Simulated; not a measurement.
Steps from a short run of molecular dynamics on a 2×2×2 supercell (16 atoms) of CdS (rocksalt), relaxed with r2SCAN; forces from PBEsol, 2×2×2 mesh, Fermi-Dirac smearing of 0.190 eV, Langevin thermostat and barostat (NPT), set at 2200 K. Spin polarisation is off, nuclei are classical, and the run is far too short for thermal averages. The structure comes from a prototype and may be hypothetical.

Q: At 6 fs the positions in Å are
```
cell (Å): 0.000 5.454 5.454; 5.454 0.000 5.454; 5.454 5.454 0.000
Cd   0.029  -0.015  -0.022
S    2.745   2.684   2.682
Cd   2.736   2.734   0.025
S    5.412   5.446   2.757
Cd   2.668  -0.029   2.706
S    5.482   2.742   5.404
Cd   5.448   2.735   2.744
S    8.220   5.562   5.385
Cd  -0.007   2.690   2.750
S    2.716   5.456   5.515
Cd   2.727   5.497   2.729
S    5.486   8.155   5.478
Cd   2.776   2.736   5.445
S    5.435   5.424   8.173
Cd   5.455   5.483   5.468
S    8.158   8.191   8.125
```
What are the forces, and how far does the free energy (smearing included) lie above that of step 0, with the atoms on their sites?

A: 4.9 meV an atom; forces in eV/Å:
```
cell (Å), as above: 0.000 5.454 5.454; 5.454 0.000 5.454; 5.454 5.454 0.000
Cd  -0.105   0.040   0.015
S   -0.121   0.293   0.041
Cd   0.037   0.097  -0.116
S   -0.140   0.140  -0.079
Cd   0.156   0.090   0.129
S    0.125   0.056   0.143
Cd  -0.024  -0.120  -0.066
S    0.029  -0.369   0.118
Cd   0.043   0.140  -0.064
S   -0.074  -0.095  -0.250
Cd  -0.143  -0.169  -0.057
S   -0.204   0.129  -0.070
Cd  -0.059   0.100  -0.088
S    0.296  -0.128  -0.027
Cd   0.074  -0.122   0.042
S    0.110  -0.082   0.331
```

Q: At 18 fs the positions in Å are
```
cell (Å): 0.000 5.456 5.456; 5.456 0.000 5.456; 5.456 5.456 0.000
Cd   0.112  -0.041  -0.059
S    2.751   2.588   2.602
Cd   2.749   2.775   0.087
S    5.323   5.423   2.790
Cd   2.571  -0.073   2.679
S    5.531   2.772   5.287
Cd   5.436   2.727   2.803
S    8.269   5.769   5.293
Cd  -0.009   2.622   2.782
S    2.678   5.480   5.588
Cd   2.747   5.595   2.735
S    5.501   8.151   5.496
Cd   2.851   2.761   5.417
S    5.444   5.347   8.208
Cd   5.475   5.545   5.509
S    8.175   8.139   7.985
```
What are the forces, and how far does the free energy (smearing included) lie above that of step 0, with the atoms on their sites?

A: 38.7 meV an atom; forces in eV/Å:
```
cell (Å), as above: 0.000 5.456 5.456; 5.456 0.000 5.456; 5.456 5.456 0.000
Cd  -0.505   0.124   0.067
S   -0.271   0.609   0.321
Cd   0.094   0.126  -0.416
S   -0.016   0.233  -0.146
Cd   0.369   0.072   0.451
S    0.403   0.205   0.658
Cd  -0.017  -0.244  -0.650
S   -0.015  -1.406   0.097
Cd   0.093   0.352  -0.077
S    0.184  -0.309  -0.565
Cd  -0.485  -0.557  -0.111
S   -0.497   0.227   0.016
Cd  -0.147   0.733  -0.275
S    0.539  -0.204  -0.288
Cd   0.149  -0.321   0.080
S    0.123   0.360   0.838
```

Q: At 36 fs the positions in Å are
```
cell (Å): 0.000 5.469 5.469; 5.469 0.000 5.469; 5.469 5.469 0.000
Cd   0.221  -0.047  -0.116
S    2.771   2.423   2.445
Cd   2.754   2.850   0.129
S    5.181   5.497   2.850
Cd   2.503  -0.168   2.658
S    5.612   2.803   5.183
Cd   5.416   2.681   2.912
S    8.325   5.978   5.269
Cd  -0.023   2.554   2.822
S    2.660   5.479   5.683
Cd   2.800   5.714   2.723
S    5.518   8.186   5.470
Cd   2.967   2.816   5.397
S    5.546   5.314   8.319
Cd   5.519   5.649   5.556
S    8.197   8.133   7.886
```
What are the forces, and how far does the free energy (smearing included) lie above that of step 0, with the atoms on their sites?

A: 133.2 meV an atom; forces in eV/Å:
```
cell (Å), as above: 0.000 5.469 5.469; 5.469 0.000 5.469; 5.469 5.469 0.000
Cd  -1.024   0.109   0.394
S   -0.246   0.726   1.506
Cd   0.283   0.232  -1.273
S    1.028  -0.362  -0.163
Cd   0.355   0.078   1.060
S    0.616   0.482   2.279
Cd  -0.215  -0.245  -2.494
S   -0.205  -2.872  -0.204
Cd   0.249   0.773  -0.038
S    0.787  -0.564  -1.114
Cd  -1.450  -1.018  -0.085
S   -0.671   0.404   0.240
Cd  -0.290   1.860  -0.478
S    0.626  -0.294  -1.033
Cd   0.188  -0.489   0.131
S   -0.032   1.180   1.272
```

Q: At 66 fs the positions in Å are
```
cell (Å): 0.000 5.500 5.500; 5.500 0.000 5.500; 5.500 5.500 0.000
Cd   0.359   0.076  -0.150
S    2.963   2.132   2.449
Cd   2.758   3.018   0.037
S    5.264   5.642   2.853
Cd   2.477  -0.323   2.727
S    5.851   2.879   5.435
Cd   5.359   2.580   3.024
S    8.413   5.955   5.120
Cd  -0.039   2.514   2.849
S    2.976   5.295   5.629
Cd   2.800   5.784   2.645
S    5.409   8.289   5.437
Cd   3.152   2.957   5.349
S    5.808   5.274   8.276
Cd   5.618   5.712   5.611
S    8.083   8.334   8.235
```
What are the forces, and how far does the free energy (smearing included) lie above that of step 0, with the atoms on their sites?

A: 115.1 meV an atom; forces in eV/Å:
```
cell (Å), as above: 0.000 5.500 5.500; 5.500 0.000 5.500; 5.500 5.500 0.000
Cd  -0.413  -0.306   0.328
S   -0.300   1.298   0.091
Cd   1.421  -0.020   0.006
S    0.162  -1.279  -0.484
Cd   0.147   1.220  -0.197
S   -0.833  -0.149   0.713
Cd   0.208  -0.106  -1.046
S    0.037  -0.573   1.389
Cd   0.419   1.620   0.046
S   -0.374   0.531  -0.479
Cd  -0.422  -0.554  -0.116
S   -0.155   0.544   0.150
Cd  -0.593  -1.050  -0.145
S    0.493  -0.189  -0.382
Cd   0.169   0.061   0.042
S    0.032  -1.048   0.084
```

Q: At 96 fs the positions in Å are
```
cell (Å): 0.000 5.537 5.537; 5.537 0.000 5.537; 5.537 5.537 0.000
Cd   0.306   0.162  -0.172
S    3.179   2.109   2.483
Cd   2.806   3.139  -0.048
S    5.749   5.523   2.662
Cd   2.458  -0.416   2.724
S    5.995   2.894   5.864
Cd   5.300   2.376   3.046
S    8.508   5.873   5.369
Cd  -0.004   2.638   2.854
S    3.212   5.350   5.524
Cd   2.787   5.802   2.502
S    5.272   8.435   5.419
Cd   3.225   2.985   5.271
S    5.918   5.254   8.169
Cd   5.772   5.778   5.557
S    7.993   8.293   8.677
```
What are the forces, and how far does the free energy (smearing included) lie above that of step 0, with the atoms on their sites?

A: 174.6 meV an atom; forces in eV/Å:
```
cell (Å), as above: 0.000 5.537 5.537; 5.537 0.000 5.537; 5.537 5.537 0.000
Cd   0.061  -0.371   0.273
S   -2.675   0.344   0.030
Cd   1.039  -0.148   1.195
S   -2.996   0.558  -0.089
Cd   2.291   0.923  -0.561
S   -1.591  -0.669  -0.271
Cd   3.185   0.573   0.287
S    0.090   0.551   0.680
Cd   0.192  -0.106   0.256
S   -0.739   0.057  -0.320
Cd   0.765  -0.222   0.147
S    1.051   0.089  -0.353
Cd  -0.264  -0.971  -0.325
S   -0.039   0.254   0.664
Cd  -0.122   0.154  -0.154
S   -0.248  -1.016  -1.458
```

Q: At 108 fs the positions in Å are
```
cell (Å): 0.000 5.557 5.557; 5.557 0.000 5.557; 5.557 5.557 0.000
Cd   0.268   0.223  -0.210
S    3.117   2.156   2.533
Cd   2.847   3.181  -0.079
S    5.813   5.520   2.619
Cd   2.473  -0.416   2.742
S    5.973   2.845   5.911
Cd   5.295   2.302   3.081
S    8.589   5.907   5.467
Cd  -0.005   2.747   2.854
S    3.200   5.541   5.558
Cd   2.849   5.777   2.445
S    5.231   8.486   5.398
Cd   3.253   2.963   5.242
S    5.923   5.301   8.154
Cd   5.857   5.815   5.492
S    7.902   8.180   8.803
```
What are the forces, and how far does the free energy (smearing included) lie above that of step 0, with the atoms on their sites?

A: 192.3 meV an atom; forces in eV/Å:
```
cell (Å), as above: 0.000 5.557 5.557; 5.557 0.000 5.557; 5.557 5.557 0.000
Cd   0.343  -0.562   0.366
S   -1.955   0.554   0.306
Cd   0.111  -0.133   1.594
S   -3.338   0.666   0.145
Cd   2.552   0.018  -0.543
S   -1.147  -0.315  -0.303
Cd   2.575   0.528  -0.047
S   -0.093   0.320   0.118
Cd   0.149  -0.431   0.321
S   -0.436  -1.401  -0.371
Cd   0.520  -0.187   0.631
S    1.641   0.085  -0.343
Cd  -0.213   0.508  -0.149
S    0.073   0.235   0.485
Cd  -0.531   0.110  -0.113
S   -0.252   0.006  -2.098
```

Timing: the PBEsol dynamics run behind this (16 atoms in its input) took 4 min of wall time on 4 threads of Arm Neoverse V1, with a peak memory of 1.4 GiB. Launch command: `dft run input.yaml --threads 4 --pin off --max-ram 3686MiB --backend cpu --events-out ev --progress --plain --runs-dir out`. The host was shared, and the program was a development build.
